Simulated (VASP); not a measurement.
# Mg (Im-3m) in VASP: notebook

One crystal, Mg, is run at these levels: PBE, PBEsol; tasks: relaxation of cell and atoms, single point.

All numbers are computed with VASP 6.6.1; they aren't measurements. Logs are shortened: lines on timing, memory, paths and dates and some standing lists are left out, and cuts for length are marked.

### 1 The crystal as given

It takes space group Im-3m (No. 229, cubic). Conventional cell: a = 3.584 Å, b = 3.584 Å, c = 3.584 Å, α = 90.00°, β = 90.00°, γ = 90.00°. Around Mg (site symmetry m-3m) lie 8 Mg at 3.10 Å.

This isn't the form of Mg at room conditions, which is hcp.

### 2 Relaxation of cell and atoms, PBE (cell and atoms relaxed from a first guess)

Input file INCAR:

```
  ALGO = Normal
  EDIFF = 1E-6
  EDIFFG = -0.005
  ENCUT = 600
  GGA = PE
  IBRION = 2
  ISIF = 3
  ISMEAR = -1
  LASPH = True
  LCHARG = False
  LREAL = False
  LWAVE = False
  NELM = 60
  NSW = 100
  PREC = Accurate
  SIGMA = 0.05
```

Input file KPOINTS:

```
k-points
0
Gamma
  13 13 13
```

Input file POSCAR:

```
Mg
1.0
   -1.7463618219      1.7463618219      1.7463618219
    1.7463618219     -1.7463618219      1.7463618219
    1.7463618219      1.7463618219     -1.7463618219
Mg
1
Direct
    0.0000000000      0.0000000000      0.0000000000
```

Potentials or basis: VASP PAW PBE potentials, release 64 (Mg).

On the command line:

```
> cat potpaw_PBE.64/Mg/POTCAR > POTCAR
> mpirun -np 1 vasp_std > vasp.out
```

OUTCAR:

```text
EDIFF = 1E-6
   EDIFFG = -0.005
   ENCUT = 600
   GGA = PE
   IBRION = 2
   ISIF = 3
   ISMEAR = -1
   LASPH = True
   LREAL = False
   NELM = 60
   NSW = 100
   PREC = Accurate

 ion  position               nearest neighbor table
   1  0.000  0.000  0.000-

  LATTYP: Found a body centered cubic cell.
 ALAT       =     3.4927236438

  Lattice vectors:

 A1 = (  -1.7463618219,   1.7463618219,   1.7463618219)
 A2 = (   1.7463618219,  -1.7463618219,   1.7463618219)
 A3 = (   1.7463618219,   1.7463618219,  -1.7463618219)

Analysis of symmetry for initial positions (statically):
=====================================================================
 Subroutine PRICEL returns:
 Original cell was already a primitive cell.

 Routine SETGRP: Setting up the symmetry group for a
 body centered cubic supercell.

 Subroutine GETGRP returns: Found 48 space group operations
 (whereof 48 operations were pure point group operations)
 out of a pool of 48 trial point group operations.

The static configuration has the point symmetry O_h .

Analysis of symmetry for dynamics (positions and initial velocities):
=====================================================================
 Subroutine PRICEL returns:
 Original cell was already a primitive cell.

 Routine SETGRP: Setting up the symmetry group for a
 body centered cubic supercell.

 Subroutine GETGRP returns: Found 48 space group operations
 (whereof 48 operations were pure point group operations)
 out of a pool of 48 trial point group operations.

The dynamic configuration has the point symmetry O_h .

 Subroutine INISYM returns: Found 48 space group operations
 (whereof 48 operations are pure point group operations),
 and found     1 'primitive' translations

----------------------------------------------------------------------------------------

                                     Primitive cell

  volume of cell :      21.3041

  direct lattice vectors                    reciprocal lattice vectors
    -1.746361822  1.746361822  1.746361822     0.000000000  0.286309511  0.286309511
     1.746361822 -1.746361822  1.746361822     0.286309511  0.000000000  0.286309511
     1.746361822  1.746361822 -1.746361822     0.286309511  0.286309511  0.000000000

  length of vectors
     3.024787404  3.024787404  3.024787404     0.404902794  0.404902794  0.404902794

  position of ions in fractional coordinates (direct lattice)
     0.000000000  0.000000000  0.000000000

  ion indices of the primitive-cell ions
   primitive index   ion index
                 1           1

----------------------------------------------------------------------------------------

 KPOINTS: k-points

Automatic generation of k-mesh.
 Grid dimensions read from file:
 generate k-points for:   13   13   13

 Generating k-lattice:

  Cartesian coordinates                     Fractional coordinates (reciprocal lattice)
     0.000000000  0.022023809  0.022023809     0.076923077  0.000000000  0.000000000
     0.022023809  0.000000000  0.022023809     0.000000000  0.076923077  0.000000000
     0.022023809  0.022023809  0.000000000     0.000000000  0.000000000  0.076923077

  Length of vectors
     0.031146369  0.031146369  0.031146369

  Shift w.r.t. Gamma in fractional coordinates (k-lattice)
     0.000000000  0.000000000  0.000000000

 Subroutine IBZKPT returns following result:
 ===========================================

 Found     84 irreducible k-points:

 Following reciprocal coordinates:
            Coordinates               Weight
  0.000000  0.000000  0.000000      1.000000
  0.076923  0.000000  0.000000     12.000000
  0.153846  0.000000  0.000000     12.000000
  0.230769  0.000000  0.000000     12.000000
  0.307692  0.000000  0.000000     12.000000
  0.384615  0.000000  0.000000     12.000000
[... 16 lines left out ...]
  0.153846  0.076923  0.076923     24.000000
  0.230769  0.076923  0.076923     24.000000
 [... further k-points ...]
   k-points           NKPTS =     84   k-points in BZ     NKDIM =     84   number of bands    NBANDS=      5
   number of dos      NEDOS =    301   number of ions     NIONS =      1
   total plane-waves  NPLWV =  13824
   dimension x,y,z NGX =    24 NGY =   24 NGZ =   24
   dimension x,y,z NGXF=    48 NGYF=   48 NGZF=   48
   ions per type =               1
   NGX,Y,Z   is equivalent  to a cutoff of  13.19, 13.19, 13.19 a.u.
   NGXF,Y,Z  is equivalent  to a cutoff of  26.38, 26.38, 26.38 a.u.
 SYSTEM =  unknown system
   PREC   = accura    normal or accurate (medium, high low for compatibility)
   ISTART =      0    job   : 0-new  1-cont  2-samecut
   ICHARG =      2    charge: 1-file 2-atom 10-const
   ISPIN  =      1    spin polarized calculation?
   LNONCOLLINEAR =      F non collinear calculations
   LSORBIT =      F    spin-orbit coupling
   LASPH  =      T    aspherical Exc in radial PAW
   ENCUT  =  600.0 eV  44.10 Ry    6.64 a.u.   6.04  6.04  6.04*2*pi/ulx,y,z
   NELM   =     60;   NELMIN=  2; NELMDL= -5     # of ELM steps
   EDIFF  = 0.1E-05   stopping-criterion for ELM
   LREAL  =      F    real-space projection
   EDIFFG = -.5E-02   stopping-criterion for IOM
   NSW    =    100    number of steps for IOM
   IBRION =      2    ionic relax: 0-MD 1-quasi-New 2-CG
   NFREE  =      1    steps in history (QN), initial steepest desc. (CG)
   ISIF   =      3    stress and relaxation
   ISYM   =      2    0-nonsym 1-usesym 2-fastsym
   POTIM  = 0.5000    time-step for ionic-motion
   TEBEG  =    0.0;   TEEND  =   0.0 temperature during run
   PSTRESS=    0.0 pullay stress
   NELECT =       2.0000    total number of electrons
   NUPDOWN=      -1.0000    fix difference up-down
   EMIN   =  10.00;   EMAX   =-10.00  energy-range for DOS
   EFERMI =   0.00;   METHOD = LEGACY
   ISMEAR =    -1;   SIGMA  =   0.05  broadening in eV -4-tet -1-fermi 0-gaus
   EFERMI_NEDOS =   21; number of points for ismear=-14 and -15
   IALGO  =     38    algorithm
   IMIX   =      4    mixing-type and parameters
     AMIX     =   0.40;   BMIX     =  1.00
     AMIX_MAG =   1.60;   BMIX_MAG =  1.00
  volume/ion in A,a.u.               =      21.30       143.77
  Fermi-wavevector in a.u.,A,eV,Ry     =   0.744042  1.406035  7.532159  0.553598
  Thomas-Fermi vector in A             =   1.839300
   LORBIT       =      0    0 simple, 1 ext, 2 COOP (PROOUT), +10 PAW based schemes
   GGA     = PE    functional components
   LHFCALC =     F    Hartree Fock is set to
   AEXX    =    0.0000 exact exchange contribution
   IVDW    =     0    specifies the selected vdW correction
   LEPSILON=     F    determine dielectric tensor
   LRPA    =     F    only Hartree local field effects (RPA)
 conjugate gradient relaxation of ions
 non-spin polarized calculation
  energy-cutoff  :      600.00
  volume of cell :       21.30
 maximum number of plane-waves:       722
   NGX = 13   NGY = 13   NGZ = 13

--------------------------------------- Ionic step        1  -------------------------------------------

 number of electron       2.0000000 magnetization

 Free energy of the ion-electron system (eV)
  ---------------------------------------------------
  ext. energy  EPLUGINS =         0.00000000
  ---------------------------------------------------
  free energy    TOTEN  =        -1.46114069 eV

  energy without entropy =       -1.45568964  energy(sigma->0) =       -1.45841517

------------------------ aborting loop because EDIFF is reached ----------------------------------------

  FORCE on cell =-STRESS in cart. coord.  units (eV):
  Direction    XX          YY          ZZ          XY          YZ          ZX
  --------------------------------------------------------------------------------------
  -------------------------------------------------------------------------------------
  Total        0.3963774      0.3963774      0.3963774      0.0000000      0.0000000      0.0000000
  in kB       29.8096451     29.8096451     29.8096451      0.0000000      0.0000000      0.0000000
  external PRESSURE =      29.8096451 kB  Pullay stress =       0.0000000 kB
[... 90 lines left out ...]
  energy  without entropy=       -1.4702492668  energy(sigma->0) =       -1.47280729

--------------------------------------- Ionic step        4  -------------------------------------------

 number of electron       2.0000000 magnetization

 Free energy of the ion-electron system (eV)
  ---------------------------------------------------
  ext. energy  EPLUGINS =         0.00000000
  ---------------------------------------------------
  free energy    TOTEN  =        -1.47537045 eV

  energy without entropy =       -1.47024718  energy(sigma->0) =       -1.47280881

 E-fermi :   2.6862     XC(G=0):  -8.4977

 val. band max:        2.6616048156   @ k =  -0.4615   0.4615   0.3077
 cond. band min:       2.7836188162   @ k =   0.3846   0.1538   0.0000
 fundamental gap:      0.1220140006
 Fermi energy:         2.6862448494

 k-point     1 :       0.0000    0.0000    0.0000
  band No.  band energies     occupation
      1      -4.2933      2.00000
      2      15.6805      0.00000
      3      15.6805      0.00000
      4      15.6805      0.00000
      5      17.6977      0.00000

 k-point     2 :       0.0769    0.0000    0.0000
  band No.  band energies     occupation
      1      -4.1539      2.00000
      2      14.1251      0.00000
      3      15.0162      0.00000
      4      15.0499      0.00000
      5      16.4953      0.00000
[... 169 lines left out ...]
 k-point    24 :       0.2308    0.0769    0.0769
  band No.  band energies     occupation
      1      -1.8150      2.00000
      2       6.7298      0.00000
      3       9.6802      0.00000
      4      10.7000      0.00000
      5      16.5279      0.00000

 [... further k-points ...]

------------------------ aborting loop because EDIFF is reached ----------------------------------------

  FORCE on cell =-STRESS in cart. coord.  units (eV):
  Direction    XX          YY          ZZ          XY          YZ          ZX
  --------------------------------------------------------------------------------------
  -------------------------------------------------------------------------------------
  Total        0.0001665      0.0001665      0.0001665      0.0000000      0.0000000     -0.0000000
  in kB        0.0116343      0.0116343      0.0116343      0.0000000      0.0000000     -0.0000000
  external PRESSURE =       0.0116343 kB  Pullay stress =       0.0000000 kB
[... 16 lines left out ...]
  FREE ENERGIE OF THE ION-ELECTRON SYSTEM (eV)
  ---------------------------------------------------
  free  energy   TOTEN  =        -1.4753704459 eV

  energy  without entropy=       -1.4702471820  energy(sigma->0) =       -1.47280881

 reached required accuracy - stopping structural energy minimisation
```

Wall time 10 s (1 thread of AMD EPYC 9R45 (Zen 5), shared host); peak memory 0.11 GiB.

What came out:

```yaml
Free_energy: -1.4754 eV
Relaxed_volume: 22.93 Å³/atom
Relaxed_cell: a = 3.100 Å, b = 3.100 Å, c = 3.100 Å, α = 109.47°, β = 109.47°, γ = 109.47°
Space_group_after_relaxing_to_0.05_Å: Im-3m (No. 229)
Energy_gained_by_relaxing: 14.2 meV/atom
Ionic_steps: 4
Pressure_after_relaxing: 0.0 GPa
Band_gap_on_the_k_mesh: none (metal or under the smearing width)
```

The path:
```csv
step,energy change (eV),largest force (eV/Å),pressure (GPa),volume (Å³)
1,0.0000,0.0000,2.98,21.30
2,-0.0135,0.0000,0.61,22.55
3,-0.0142,0.0000,-0.05,22.96
4,-0.0142,0.0000,0.00,22.93
```

Final structure:
```yaml
crystal:
  lattice:
    - [-1.78970, 1.78970, 1.78970]
    - [1.78970, -1.78970, 1.78970]
    - [1.78970, 1.78970, -1.78970]
  atoms:
    - { symbol: Mg, position: [0.00000, 0.00000, 0.00000] }
```

Levels at points of the mesh, in eV from the Fermi level:
```tsv
k point	band 1	band 2	band 3	band 4
(0.00, 0.00, 0.00)	-6.98	12.99	12.99	12.99
```

### 3 Single point, PBEsol

Input file INCAR:

```
ALGO = Fast ; EDIFF = 1E-7
ENCUT = 520 ; GGA = PS
ISIF = 2 ; ISMEAR = -1
LASPH = T ; LCHARG = F
LREAL = F ; LWAVE = F
NBANDS = 7 ; NELM = 100
PREC = Accurate ; SIGMA = 0.05
```

KPOINTS is that of step 2.

Input file POSCAR:

```
Mg
1.0
   -1.7918605652      1.7918605652      1.7918605652
    1.7918605652     -1.7918605652      1.7918605652
    1.7918605652      1.7918605652     -1.7918605652
Mg
1
Direct
    0.0000000000      0.0000000000      0.0000000000
```

Potentials or basis: VASP PAW PBE potentials, release 64 (Mg).

On the command line:

```
> cat potpaw_PBE.64/Mg/POTCAR > POTCAR
> mpirun -np 1 vasp_std > vasp.out
```

Run time: 6.4 s. Hardware: 1 thread of AMD EPYC 9R45 (Zen 5), shared host; peak memory 0.11 GiB.

The run converged. Its results:

| Property | Result |
| --- | --- |
| Free energy | -1.6916 eV |
| Pressure | -0.7 GPa |
| Band gap on the k mesh | none (metal or under the smearing width) |

Levels at points of the mesh, in eV from the Fermi level:
```
           k point  band 1  band 2  band 3  band 4  band 5  band 6
(0.00, 0.00, 0.00)   -6.96   12.95   12.95   12.95   14.97   14.97
```

Caveat: the PAW data sets were made with another functional, which shifts forces and pressure a little.
